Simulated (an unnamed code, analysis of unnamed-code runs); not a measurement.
# Al adatom (hollow) on monolayer ZrSe2

What does the Al adatom (hollow) do on monolayer ZrSe2: height, moment, energy and levels? Model: a cell of 27 host atoms with 1 Al put in.

Program: the unnamed code. Level of theory: plane-wave PAW DFT, PBE; supercells relaxed in a periodic cell with vacuum, the primitive cell and the final single points with the Coulomb interaction cut along the normal. Results are calculated unless marked as measured.

The database entry behind the starting cell differs from later determinations by our own check (c about 0.8 % long), so it need not match the best structure at ambient conditions.

### 1. Set-up

The cell holds 28 atoms: 9 Zr, 18 Se and 1 Al. Cell: a = 11.399 Å, b = 11.399 Å, c = 38.000 Å, α = 90.0°, β = 90.0°, γ = 120.0°. It derives from ZrSe2 (ZrSe2 monolayer (from P-3m1)), repeated 3×3×1. Vacuum lies along c. Nearest the centre at fractional (0.556, 0.778, 0.582): Al28 at 0.00 Å, Se17 at 2.67 Å, Se11 at 2.67 Å, Se8 at 2.67 Å, Zr25 at 3.80 Å, Zr13 at 3.80 Å, Zr16 at 3.80 Å, Se20 at 4.65 Å.

Structure file:

```xyz
28
Lattice="11.3986 0.0000 0.0000 -5.6993 9.8715 0.0000 0.0000 0.0000 38.0000" Properties=species:S:1:pos:R:3
Zr    0.0000    2.1937   19.0000
Se    3.7995    0.0000   20.5819
Se    1.8998    1.0968   17.4181
Zr   -1.8998    5.4842   19.0000
Se    1.8998    3.2905   20.5819
Se    0.0000    4.3873   17.4181
Zr   -3.7995    8.7747   19.0000
Se    0.0000    6.5810   20.5819
Se   -1.8998    7.6778   17.4181
Zr    3.7995    2.1937   19.0000
Se    7.5991    0.0000   20.5819
Se    5.6993    1.0968   17.4181
Zr    1.8998    5.4842   19.0000
Se    5.6993    3.2905   20.5819
Se    3.7995    4.3873   17.4181
Zr    0.0000    8.7747   19.0000
Se    3.7995    6.5810   20.5819
Se    1.8998    7.6778   17.4181
Zr    7.5991    2.1937   19.0000
Se   11.3986    0.0000   20.5819
Se    9.4988    1.0968   17.4181
Zr    5.6993    5.4842   19.0000
Se    9.4988    3.2905   20.5819
Se    7.5991    4.3873   17.4181
Zr    3.7995    8.7747   19.0000
Se    7.5991    6.5810   20.5819
Se    5.6993    7.6778   17.4181
Al    1.8998    7.6778   22.1080
```

The cell's shortest repeat is 11.4 Å.

### 2. The perfect sheet

One layer is cut from the bulk crystal and relaxed, atoms and in-plane cell, with the Coulomb interaction cut along the normal so that the layer doesn't feel its images.

cell/input.yaml reads:

```yaml
crystal:
  lattice:
    - [3.798, 0.0, 0.0]
    - [-1.899, 3.289164, 0.0]
    - [0.0, 0.0, 27.096]
  atoms:
    - { symbol: Zr, position: [0.3333333, 0.6666667, 0.5] }
    - { symbol: Se, position: [1.0, 0.0, 0.5571302] }
    - { symbol: Se, position: [0.6666667, 0.3333333, 0.4428698] }
  periodic: [true, true, false]
basis:
  ecutwfc: 420
  xc_grid: 2
hamiltonian:
  xc: pbe
kpoints:
  mp_grid: { grid: [10, 10, 1] }
scf:
  occupations: { method: fermi_dirac, width: 0.02 }
  max_iter: 60
relax:
  f_tol: 0.005
  max_steps: 60
  cell: {}
output:
  forces: true
checkpoint:
  write: "../cell.run"
  compress: false
  write_wavefunctions: false
  write_every: 100000
```

Command:

```bash
dft run input.yaml --threads 4 --pin off --max-ram 15073MiB --backend cpu --events-out ev --progress --plain --runs-dir out
```

Numbers of over 12 decimals in the logs are rounded to 6 here.

The program printed:

```text
[... repeated set-up lines and file paths are left out, and long positions are rounded to six places ...]
Warning: crystal.periodic: the lattice vector that does not repeat stood 0.000° off the slab's normal, 27.096 Å along it as the deck builds it. [...]
crystal.periodic: the lattice vector that does not repeat stood 0.000° off the slab's normal, 27.096 Å along it as the deck builds it. [...]
Engine: dft, aarch64-unknown-linux-gnu
Pseudopotentials: kind: paw
Pseudopotential: Zr, paw, valence charge 12, recommended cutoff 420 eV (normal), Zr.paw
Pseudopotential: Se, paw, valence charge 16, recommended cutoff 420 eV (normal), Se.paw
Functional definition: PBE
  parameter kappa = 0.804
  parameter beta = 0.066725
  exchange = pbe_x(kappa = kappa, mu = beta*pi^2/3)
  correlation = pbe_c(beta = beta)
Crystal: 3 atoms, lattice volume = 374.667 Å³
Basis set: ecut = 420 eV, 7301 PW (Γ), exchange–correlation on 54×54×432 points (8 copies of the dense FFT grid, shifted against one another)
Bands: 27, of which v1, the nominal top of the filled ones, is band 22 counted from 1 (21 counted from 0)
Symmetry: 12 space group operations
Space group: P-3m1 (ITA 164), of the structure as read, at distance tolerance 7.2e-5 Å
k-points: 14 of 100
Non-local potential: Zr, projectors of the file, l = 0: 3, l = 1: 2, l = 2: 2, l = 3: 2
Non-local potential: Se, projectors of the file, l = 0: 2, l = 1: 2, l = 2: 3, l = 3: 1
PAW form: soft (Blöchl's): semilocal exchange-correlation on the pseudo side does not see the compensation charge
PAW one-centre angular grid: Zr, 590 points (default); XC on 64 Gauss nodes
PAW one-centre angular grid: Se, 590 points (default); XC on 64 Gauss nodes
Initial density: superposition of atomic densities (neutral atoms: chi_scale 0, normalization atom), corrected by the library's trained network
Initial wavefunctions: pseudopotential atomic-orbital guess
Functional: x = pbe(κ = 0.804, μ = 0.219515), c = pbe(β = 0.066725)
SCF iter   1: F=—  HF=-15126.052754 eV  |F-HF|=—  |Δ(HF+E_count)|=         —  Δρ=6.72e-4  dr2=1.46e-3  ethr=1.77e-3  ⟨swp⟩=12.0  Hψ=2217  notcnv=0
preconditioner: auto → Resta (q_TF=auto, 1.909 Å⁻¹)  ε∞=2.0  [insulator: Δε(μ)=0.583 eV  Ē_g=7.826 eV  σ=0.020 eV  W_gap=1.00  n_scr=18 (ndim 8)  ℏωp=7.7 eV  f_vac=0.775  D(μ)=0.00/eV (n_scr^D=0)  ε∞_Penn≈2.0  vacuum switching on, ρ_ref=4.4e-3 e/Å³]
SCF iter   2: F=—  HF=-15126.049091 eV  |F-HF|=—  |Δ(HF+E_count)|=   3.66e-3  Δρ=3.01e-4  dr2=2.94e-4  ethr=3.33e-6  ⟨swp⟩=3.9  Hψ=1097  notcnv=0  defer=11
SCF iter   3: F=—  HF=-15126.049719 eV  |F-HF|=—  |Δ(HF+E_count)|=   6.28e-4  Δρ=1.74e-4  dr2=2.98e-4  ethr=6.69e-7  ⟨swp⟩=3.1  Hψ=611  notcnv=0  defer=11
[...]
relax step   1: F+E_penalty+E_count = -15126.04986394 eV  Δ(F+E_penalty+E_count) = +0.000e0 eV  max|allowed force component| = 3.433e-1 eV/Å  Δτ_max = 0.0000 Å  P = +0.807 N/m  Ω = 374.667 Å³  fix = [c, alpha, beta]  reactions: c +0.000 N/m  (6 SCF iters, dr2 threshold 1.00e-7 eV, accepted)
[...]
relax step   2: F+E_penalty+E_count = -15125.99759841 eV  Δ(F+E_penalty+E_count) = +5.227e-2 eV  max|allowed force component| = 7.684e-1 eV/Å  Δτ_max = 0.1202 Å  P = -1.341 N/m  Ω = 372.860 Å³  energy of the carried Pulay correction = +3.805e-5 eV  fix = [c, alpha, beta]  (8 SCF iters, dr2 threshold 3.00e-7 eV, rejected (line search))
[...]
relax step   5: F+E_penalty+E_count = -15126.06166378 eV  Δ(F+E_penalty+E_count) = -4.384e-6 eV  max|allowed force component| = 2.488e-4 eV/Å  Δτ_max = 0.0000 Å  P = -0.004 N/m  Ω = 374.971 Å³  fix = [c, alpha, beta]  reactions: c -0.000 N/m  stress off target by 3.97e-3 N/m on what of the cell is left free  SCF on the basis re-selected at this cell (its energy is not comparable with the rows above)  (8 SCF iters)
basis re-selected at this cell: Δ(F+E_penalty+E_count) = -4.384e-6 eV, ΔP = -0.000 N/m vs the last step (what re-selecting the basis moved, of the pressure what is left beyond the Pulay correction that the steps carried, after the strain that the cell walked [...]
SCF converged after 8 iterations
Free energy (F): -15126.061664 eV
Harris-Foulkes:  -15126.061664 eV  (|F-HF|=2.40e-10)
Internal energy: -15126.061664 eV  (E = F + TS)
E sigma→0 (E₀):  -15126.061664 eV
Entropy (-TS):   -0.000000 eV (-0.000 meV/atom)
Fermi energy:    -5.377156 eV
--- Per-component energies (eV) ---
  E_band       = -1523.569733
  E_kinetic    = 569.050453
  E_local      = -87581.687462  (includes V_loc(G=0)·N_el)
  E_nonlocal   = -1114.121132
  E_hartree    = 43315.717971
  E_xc         = -370.644713
  E_vxc        = -387.876541  (∫ρ·V_xc dr)
  E_paw        = -6775.278707  (= ΣΔE_a)
  E_vpaw       = 359.630597  (= ΣTr[D̂ρ^β])
  E_aug_tail   = -0.001171  (compensation charges beyond the density's cutoff)
  E_ewald      = 36830.903097
  E_smearing   = -0.000000  (= −TS)
  E_closure    = 0.000000  (closes the sum)
  Σ components = -15126.061664   (vs F -15126.061664, Δ=0.00e0)
--- Forces (eV/Å), atoms counted from 1 ---
  atom   1  Zr     0.00000000     0.00000000     0.00000000
  atom   2  Se     0.00000000    -0.00000000    -0.00024879
  atom   3  Se    -0.00000000     0.00000000     0.00024879
  max |Σ_I F_I| component: 2.52e-29 eV/Å
--- 2D stress c σ (N/m, compression-positive) ---
       -0.003971      -0.000000       0.000000
       -0.000000      -0.003971       0.000000
        0.000000       0.000000      -0.000000
  P = ½ c Tr σ = -0.0040 N/m
--- Relaxed structure (4 steps of the walk, 3 accepted, 1 SCFs on fresh bases) ---
  F+E_penalty+E_count = -15126.06166378 eV   max|allowed force component| = 2.488e-4 eV/Å   (the final SCF, on the basis selected at the relaxed cell)
  cell:  # Å, volume = 374.9709 Å³
    - [3.799538, 0, 0]
    - [-1.899769, 3.290496, 0]
    - [0, 0, 29.992000]
  atoms:
    - { symbol: Zr, position: [0.333333, 0.666667, 0.451720] }
    - { symbol: Se, position: [1.000000, 0, 0.504464] }
    - { symbol: Se, position: [0.666667, 0.333333, 0.398977] }
```

Run time: 10 s. Hardware: 4 threads of Arm Neoverse V2, shared host; peak memory 0.74 GiB; 36 s of CPU time.

The in-plane vectors went from 3.798 and 3.798 Å, as in the bulk, to 3.800 and 3.800 Å; the layer is 3.16 Å thick between its outer atoms.

### 3. Does the sheet stay flat and symmetric?

The defect-free supercell is relaxed from atoms displaced by 0.08 Å at random. A buckling or a charge-density wave of the sheet itself would otherwise be counted to the defect.

pristine.relax/input.yaml reads:

```yaml
crystal:
  lattice:
    - [11.3986133207, 0.0, 0.0]
    - [-5.6993066603, 9.8714887036, 0.0]
    - [0.0, 0.0, 15.0]
  atoms:
    - { symbol: Zr, position: [0.1111111111, 0.2222222222, 0.5] }
    - { symbol: Se, position: [0.3333333333, 0.0, 0.6054589889] }
    - { symbol: Se, position: [0.2222222222, 0.1111111111, 0.3945410111] }
    - { symbol: Zr, position: [0.1111111111, 0.5555555556, 0.5] }
[... 17 atom lines left out ...]
    - { symbol: Zr, position: [0.7777777778, 0.5555555556, 0.5] }
    - { symbol: Se, position: [1.0, 0.3333333333, 0.6054589889] }
    - { symbol: Se, position: [0.8888888889, 0.4444444444, 0.3945410111] }
    - { symbol: Zr, position: [0.7777777778, 0.8888888889, 0.5] }
    - { symbol: Se, position: [1.0, 0.6666666667, 0.6054589889] }
    - { symbol: Se, position: [0.8888888889, 0.7777777778, 0.3945410111] }
basis:
  ecutwfc: 420
  xc_grid: 2
hamiltonian:
  xc: pbe
kpoints:
  mp_grid: { grid: [2, 2, 1] }
scf:
  occupations: { method: fermi_dirac, width: 0.01 }
  max_iter: 60
output:
  forces: true
relax:
  f_tol: 0.015
  max_steps: 100
  random_displacement: { amplitude: 0.08, seed: 6928 }
```

The program printed:

```text
[...]
Crystal: 27 atoms, lattice volume = 1687.819 Å³
Basis set: ecut = 420 eV, 32913 PW (Γ), exchange–correlation on 160×160×216 points (8 copies of the dense FFT grid, shifted against one another)
Bands: 238, of which v1, the nominal top of the filled ones, is band 198 counted from 1 (197 counted from 0)
Symmetry: 1 space group operations
k-points: 4
[...]
SCF iter   1: F=—  HF=-136133.854551 eV  |F-HF|=—  |Δ(HF+E_count)|=         —  Δρ=8.75e-4  dr2=2.82e-2  ethr=1.77e-3  ⟨swp⟩=6.0  Hψ=3083  notcnv=0  defer=101
[...]
SCF iter   7: F=-136133.857870 eV  HF=-136133.857871 eV  |F-HF|=2.72e-7  |Δ(HF+E_count)|=   1.66e-6  Δρ=6.54e-6  dr2=2.04e-6  ethr=1.42e-9  ⟨swp⟩=4.0  Hψ=2824  notcnv=0
SCF 1 converged in 7 iterations: F = -136133.857870 eV  dr2 = 2.04e-6
[...]
- { symbol: Zr, position: [0.110839, 0.556190, 0.499262] }
    - { symbol: Se, position: [0.333049, 0.333963, 0.604644] }
    - { symbol: Se, position: [0.221916, 0.444977, 0.393912] }
    - { symbol: Zr, position: [0.110802, 0.889465, 0.499216] }
    - { symbol: Se, position: [0.333038, 0.667245, 0.604640] }
    - { symbol: Se, position: [0.221952, 0.778345, 0.393894] }
    - { symbol: Zr, position: [0.444117, 0.222753, 0.499307] }
    - { symbol: Se, position: [0.666403, 0.000612, 0.604603] }
    - { symbol: Se, position: [0.555211, 0.111691, 0.393913] }
    - { symbol: Zr, position: [0.444168, 0.556143, 0.499247] }
[...]
- { symbol: Zr, position: [0.444189, 0.889475, 0.499302] }
[...]
- { symbol: Zr, position: [0.777494, 0.222874, 0.499209] }
[...]
- { symbol: Zr, position: [0.777443, 0.556152, 0.499185] }
    - { symbol: Se, position: [0.999655, 0.333902, 0.604622] }
    - { symbol: Se, position: [0.888617, 0.445035, 0.393857] }
    - { symbol: Zr, position: [0.777513, 0.889540, 0.499217] }
    - { symbol: Se, position: [0.999698, 0.667248, 0.604581] }
    - { symbol: Se, position: [0.888611, 0.778407, 0.393845] }
[key lines of the parts left out:]
SCF converged after 7 iterations
Free energy (F): -136134.391802 eV
Fermi energy:    0.508807 eV
```

Elapsed: 97 s, on 4 threads; peak memory 6.6 GiB.

A first try of the k-points missed the dense mesh's energy by 85 meV an atom, so the mesh was refined. At a 2×2×1 Γ-centred mesh the symmetric supercell lies within 7 meV an atom of the primitive cell's dense mesh.

It returns to the energy of the symmetric cell, so the symmetric sheet is kept as the host.

### 4. Band edges against the vacuum level

With the interaction cut along the normal, the potential far from the sheet is the zero of energy, so band edges and defect states of different cells share one scale, as long as a cell has no dipole along the normal.

host/input.yaml reads:

```yaml
crystal:
  lattice:
    - [3.7995377736, 0.0, 0.0]
    - [-1.8997688868, 3.2904962345, 0.0]
    - [0.0, 0.0, 38.0]
  atoms:
    - { symbol: Zr, position: [0.3333333333, 0.6666666667, 0.5] }
    - { symbol: Se, position: [1.0, 0.0, 0.5416285482] }
    - { symbol: Se, position: [0.6666666667, 0.3333333333, 0.4583714518] }
  periodic: [true, true, false]
basis:
  ecutwfc: 420
  xc_grid: 2
hamiltonian:
  xc: pbe
kpoints:
  mp_grid: { grid: [6, 6, 1] }
  band_path: { path: [VBM, CBM], npoints: 1 }
scf:
  occupations: { method: fixed }
  max_iter: 60
output:
  forces: true
  eigenvalues: true
  write_potential: true
  volumetric_format: npy
```

The program printed:

```text
[...]
Crystal: 3 atoms, lattice volume = 475.090 Å³
Basis set: ecut = 420 eV, 9307 PW (Γ), exchange–correlation on 54×54×512 points (8 copies of the dense FFT grid, shifted against one another)
Bands: 27, of which v1, the nominal top of the filled ones, is band 22 counted from 1 (21 counted from 0)
Symmetry: 12 space group operations
[...]
k-points: 7 of 36
[...]
SCF iter   1: F=—  HF=-15126.044473 eV  |F-HF|=—  |Δ(HF+E_count)|=         —  Δρ=4.84e-4  dr2=2.02e-3  ethr=1.77e-3  ⟨swp⟩=6.1  Hψ=816  notcnv=0  defer=20
[...]
SCF iter   7: F=-15126.043525 eV  HF=-15126.043525 eV  |F-HF|=2.85e-8  |Δ(HF+E_count)|=   9.13e-8  Δρ=2.54e-6  dr2=2.27e-8  ethr=2.27e-10  ⟨swp⟩=26.3  Hψ=1921  notcnv=0
SCF 1 converged in 7 iterations: F = -15126.043525 eV  dr2 = 2.27e-8
[...]
NSCF: frozen V_eff on 7 k-points
[...]
WARN: The input density's exchange-correlation potential varies sharply where the density is thin. Do not read a vacuum level from v_tot or v_xc, or from such a field of the output density. [...]
SCF converged after 7 iterations
Free energy (F): -15126.043525 eV
[...]
Internal energy: -15126.043525 eV  (E = F + TS)
E sigma→0 (E₀):  -15126.043525 eV
Fermi energy:    -5.619218 eV
[...]
--- Forces (eV/Å), atoms counted from 1 ---
  atom   1  Zr     0.00000000     0.00000000     0.00000000
  atom   2  Se     0.00000000     0.00000000    -0.01443021
  atom   3  Se     0.00000000    -0.00000000     0.01443021
  max |Σ_I F_I| component: 4.63e-18 eV/Å
--- Band table (eV; the first three rows and the last of 7) ---
[...]
[... further k-points left out ...]
```

It took 3.3 s on 4 threads; peak memory 0.8 GiB; 12 s of CPU time.

The column dr2 measures how far the density is from self-consistency, as an energy; F and HF (Harris–Foulkes) agree once it is small.

The band edges were searched for over the zone, on the density of this mesh. The valence top lies 5.62 eV and the conduction bottom 5.13 eV below the vacuum level: a gap of 0.49 eV.

[end of part 1 of 2]

[Logs are printed without paths, hosts, clocks, repeated set-up lines and the standing remarks that a program may print on its own settings, such as how far it seeks lower states.]

[Hosts, paths, dates, database ids (printed as entryN), source tags and the programs' standing remarks are cut or masked in the printed files.]

[Maps of the electrostatic potential energy from the unnamed code leave out the sawtooth potential of an applied field or a dipole correction, so their vacuum need not be flat.]
